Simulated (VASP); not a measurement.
Set up this calculation in VASP 6.6.1, as the native input.

```
Task                   : electrostatic potential
Functional             : PBE
Dispersion             : D3(BJ)
Potentials or basis    : VASP PAW PBE potentials, release 64 (V_sv, N)
Cutoff                 : 520 eV
k mesh                 : 18 × 18 × 18
Occupations            : methfessel-paxton, width 0.1 eV
Spin                   : no spin polarisation
Further INCAR settings : ALGO = Fast; EDIFF = 1e-06
```

The structure of VN lies in POSCAR:

```
VN                                      
1.0
    0.0000000000      2.0405168483      2.0405168483
    2.0405168483      0.0000000000      2.0405168483
    2.0405168483      2.0405168483      0.0000000000
  V               N             
     1     1
Direct
     0.0000000000000000    0.0000000000000000    0.0000000000000000
     0.5000000000000000    0.5000000000000000    0.5000000000000000
```

The cell was built by a generator and needn't be a form met in nature.

The input as run:

INCAR

```
SYSTEM = VN
ALGO     = Fast           ! electronic algorithm
EDIFF    = 1E-6           ! SCF threshold, eV
ENCUT    = 520            ! plane-wave cutoff, eV
GGA      = PE             ! functional
ISIF     = 2              ! what is computed and relaxed
ISMEAR   = 1              ! smearing method
IVDW     = 12             ! dispersion correction
LASPH    = .TRUE.         ! aspherical terms in the spheres
LCHARG   = .TRUE.         ! write CHGCAR
LREAL    = .FALSE.        ! projectors in reciprocal space
LVHAR    = .TRUE.       
LWAVE    = .FALSE.        ! write WAVECAR
NELM     = 150            ! most SCF steps
PREC     = Accurate       ! precision mode
SIGMA    = 0.1            ! smearing width, eV
```

KPOINTS

```
k-points
0
G
  18 18 18
  0 0 0
```

Potentials or basis: VASP PAW PBE potentials, release 64 (V_sv, N).

Launch:

```sh
$ cat potpaw_PBE.64/V_sv/POTCAR potpaw_PBE.64/N/POTCAR > POTCAR
$ mpirun -np 1 vasp_std > vasp.out
```

Results of the run:

```json
{"Pressure": "0.3 GPa", "Dispersion energy per atom": "-0.473 eV"}
```

Caveat: the run has no spin polarisation.

Wall time 22 s on 1 thread of Intel(R) Xeon(R) Platinum 8488C (Sapphire Rapids), on a shared host, peak memory 0.18 GiB.
